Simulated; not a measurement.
Method: DFT PBE, scalar-relativistic, plane waves, PAW. All cells share a 420 eV cutoff and Γ-centred k meshes spaced at most about 0.3 Å⁻¹ (about 0.25 or finer for metals, 2π included). No spin polarisation.

These are static total energies at zero pressure.

Two relaxed structures of GaSb2Te2:

A.

```cif
data_structure
_symmetry_space_group_name_H-M 'P6/mmm'
_symmetry_Int_Tables_number 191
_cell_length_a 5.6234
_cell_length_b 5.6234
_cell_length_c 6.0934
_cell_angle_alpha 90.000
_cell_angle_beta 90.000
_cell_angle_gamma 120.000
_cell_volume 166.87
loop_
_atom_site_label
_atom_site_type_symbol
_atom_site_symmetry_multiplicity
_atom_site_Wyckoff_symbol
_atom_site_fract_x
_atom_site_fract_y
_atom_site_fract_z
_atom_site_occupancy
Ga1 Ga 1 b 0.00000 0.00000 0.50000 1
Sb1 Sb 2 d 0.33333 0.66667 0.50000 1
Te1 Te 2 c 0.33333 0.66667 0.00000 1
```

B.

```cif
data_structure
_symmetry_space_group_name_H-M 'P6/mmm'
_symmetry_Int_Tables_number 191
_cell_length_a 5.3964
_cell_length_b 5.3964
_cell_length_c 8.5160
_cell_angle_alpha 90.000
_cell_angle_beta 90.000
_cell_angle_gamma 120.000
_cell_volume 214.77
loop_
_atom_site_label
_atom_site_type_symbol
_atom_site_symmetry_multiplicity
_atom_site_Wyckoff_symbol
_atom_site_fract_x
_atom_site_fract_y
_atom_site_fract_z
_atom_site_occupancy
Ga1 Ga 1 b 0.00000 0.00000 0.50000 1
Sb1 Sb 2 e 0.00000 0.00000 0.14817 1
Te1 Te 2 d 0.33333 0.66667 0.50000 1
```

**Question.** Which form is favoured at zero pressure, and by what margin per atom?

**Answer.** A is lower, by 295 meV/atom. A has space group P6/mmm (No. 191), 33.4 Å³/atom and no gap on its mesh; B has space group P6/mmm (No. 191), 43.0 Å³/atom and no gap. Counting Sb or Te atoms around Ga (for each partner element, those within 1.25 times its shortest distance or 1.15 times the sum of covalent radii, where it is the nearest in units of that sum or under 1.3; the shortest distance is added where it exceeds 1.18 times the sum of covalent radii), A has Ga 6 from 3.2 Å and B has Ga 8. B holds Sb–Sb pairs (shortest 2.52 Å); in A the shortest Sb–Sb distance is 3.25 Å, near bonding range too. The denser one is the lower, and pressure would at first widen the difference. Even the lower one lies +0.22 eV/atom against the reference forms of the elements (uncorrected), so neither is stable at this level. In A, around Ga lie 6 Sb at 3.25 Å; Sb has 2 Te at 3.05 Å, 3 Ga at 3.25 Å and 3 Sb at 3.25 Å; around Te lie 2 Sb at 3.05 Å and 3 Te at 3.25 Å. In B, Ga has 2 Sb at 3.00 Å and 6 Te at 3.12 Å; Sb has 1 Sb at 2.52 Å and 1 Ga at 3.00 Å; Te is surrounded by 3 Te at 3.12 Å and 3 Ga at 3.12 Å. Both come from invented guesses. The lowest form computed isn't among them: it has space group Pn-3m (No. 224), 30.9 Å³/atom and lies 10 meV/atom below the best shown.

These runs have no spin–orbit coupling, which can matter for Sb and Te. In P6/mmm at 33.4 Å³/atom, P6/mmm at 43.0 Å³/atom an odd number of electrons in the primitive cell allows no gap without spin; a larger cell or a magnetic state could open one. Cells relaxed within their symmetry can be saddle points. Some candidate types were left out of the draw beforehand, so a known form may be missing.
